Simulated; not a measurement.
# Relaxation of Ge2Mo

Wanted: the geometry at rest of Ge2Mo (a structure type of another compound, with these elements put in), relaxing cell and atoms, and its electronic structure there.

All numbers below are computed with an electronic-structure code (DFT, r2SCAN, no spin polarisation, plane waves, PAW).

### Step 1. Geometry

Symmetry: I4/mmm, No. 139, tetragonal system. Conventional cell: a = 3.302 Å, b = 3.302 Å, c = 8.112 Å, α = 90.00°, β = 90.00°, γ = 90.00°. Mo (site symmetry 4/mmm) is surrounded by 10 Ge at 2.70 Å. Ge (site symmetry 4mm) has 5 Ge at 2.70 to 2.71 Å and 5 Mo at 2.70 Å as nearest neighbours.

Structure file:

```xyz
3
Lattice="0.0000 3.3022 0.0000 3.3022 0.0000 0.0000 1.6511 1.6511 -4.0560" Properties=species:S:1:pos:R:3 pbc="T T T"
Mo    0.0000    0.0000    0.0000
Ge    1.6511    1.6511   -1.3547
Ge    3.3022    3.3022   -2.7013
```

It starts from an earlier solution of the starting cell (checkpoint.read).

### Step 2. The walk to rest

input.yaml reads:

```yaml
crystal:
  lattice:
    - [0.0, 3.30217086, 0.0]
    - [3.30217086, 0.0, 0.0]
    - [1.65108493, 1.65108493, -4.05599419]
  atoms:
    - { symbol: Mo, position: [0.0, 0.0, 0.0] }
    - { symbol: Ge, position: [0.333, 0.333, 0.334] }
    - { symbol: Ge, position: [0.667, 0.667, 0.666] }
  symmetry: { tolerance: 0.0003 }
kpoints:
  mp_grid: { grid: [8, 8, 8], shift: [0, 0, 0] }
magnetization:
  spin_polarized: false
scf:
  occupations: { method: methfessel_paxton, width: 0.0177 }
  lower_state_search: "off"
hamiltonian:
  pseudopotentials: { kind: paw }
  xc: r2scan
basis:
  ecutwfc: 500
  fft_grid_basis: typed
relax:
  max_steps: 60
  cell: { p_target: 0.0 }
output:
  forces: true
  stress: true
  eigenvalues: true
  bader: true
  populations: true
  elf: true
  write_potential: true
  volumetric_format: npy
  dos:
    e_range: [-12, 8]
    de: 0.05
    projected: { site_lists: { Ge: [Ge], Mo: [Mo] } }
checkpoint:
  read: saved_state
```

Command:

```sh
$ dft run input.yaml --threads 2 --pin off --max-ram 3584MiB --backend cpu --events-out ev --progress --plain --runs-dir out
```

Q: Predict the outcome of this session. Wanted: moves; energy gained; largest move; cell; volume; pressure at the end; character; Bader charges.

**Answer**, as computed:

```
                                                 quantity                                                                      value
                                                    moves                                                                          3
                                            energy gained                                                              14.1 meV/atom
                                             largest move                                                                0.04 Å (Ge)
                     space group (0.01 Å), before / after                                                            I4/mmm / I4/mmm
                                                     cell  a = 3.319 Å, b = 3.319 Å, c = 4.720 Å, α = 69.41°, β = 69.41°, γ = 90.00°
                                                   volume                                                     15.04 Å³/atom (+2.0 %)
                                      pressure at the end                                                                  -0.01 GPa
           formation energy (elements from separate runs)                                                              -0.10 eV/atom
                                                character                                                                      metal
density of states, mean within 0.25 eV of the Fermi level                                                       0.29 per eV per cell
                                            Bader charges                                                       Mo +0.37, Ge -0.19 e
```

The volume grew by 2.0 %, and the largest move of an atom is 0.04 Å apart from the change of the cell; the energy fell by 14.1 meV per atom. With 16 symmetry operations imposed, the end may be a saddle point towards distortions that break them. The cell is metallic; within 0.25 eV of the Fermi level the density of states averages 0.29 per eV per cell, mostly Mo d (69 %) and Ge p (21 %). Set against separate runs on the elements (Mo bcc, Ge diamond), it forms at -0.10 eV per atom, a bound cell by that test. Mo loses most charge (+0.37 e on average) and Ge gains most (-0.19 e), against the order of Pauling's electronegativities.

Run time: the run behind this (3 atoms in its input) needed 37 s of wall time on 2 threads of Arm Neoverse V1, with a peak memory of 0.49 GiB. The host was shared with other jobs. The program was a development build.
